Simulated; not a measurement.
# All-electron card of BiSb

```
Bi Sb
1.0
     0.00000    3.19668    3.19668
     3.19668    0.00000    3.19668
     3.19668    3.19668    0.00000
Bi Sb
1 1
Cartesian
  0.0000 0.0000 0.0000
  3.1967 3.1967 3.1967
```

Atom numbers follow the list: Bi1, Sb2.

The cell was built from the rocksalt type and relaxed in the same program, and has space group Fm-3m; it needn't be a known or the stable phase.

No spin–orbit coupling, which matters for the heavy atoms here.

Levels of theory: DFT, PBE, all-electron LAPW, scalar-relativistic; DFT, PBE, PAW with the program's default frozen-core files, scalar-relativistic.

For LAPW: a Γ-centred 10×10×10 k mesh, Fermi–Dirac smearing of 0.05 eV, basis error target 0.25 meV/atom, no spin polarisation. PAW takes a cutoff of 420 eV at this cell. The runs share mesh, smearing and spin set-up. Values come from LAPW unless marked.

| Item | Value |
| --- | --- |
| Band gap | none at this level of theory (metallic, semimetallic, or a small gap that the functional closes) |
| Volume per atom | 32.67 Å³ |
| Pressure at this cell | 0.05 GPa |

(1) Density of states at the Fermi level (0.2 eV bin): what does the calculation give?

(2) Predict this quantity. Löwdin charges (with 0.05 e of the cell spilling out of the atomic basis, so their sizes and signs hang on that basis).

(3) Predict this quantity. Bader charges (from the PAW run).

Answers

(1) 0.04 states/eV per cell.

(2) Bi1 0.17, Sb2 -0.12 e.

(3) Bi1 +0.26, Sb2 -0.26 e.

Timing: of two timed runs behind this (inputs of 2 atoms), the shorter needed 13 s of wall time and the longer 25 s, on one thread (processor not recorded). The program was a development build.
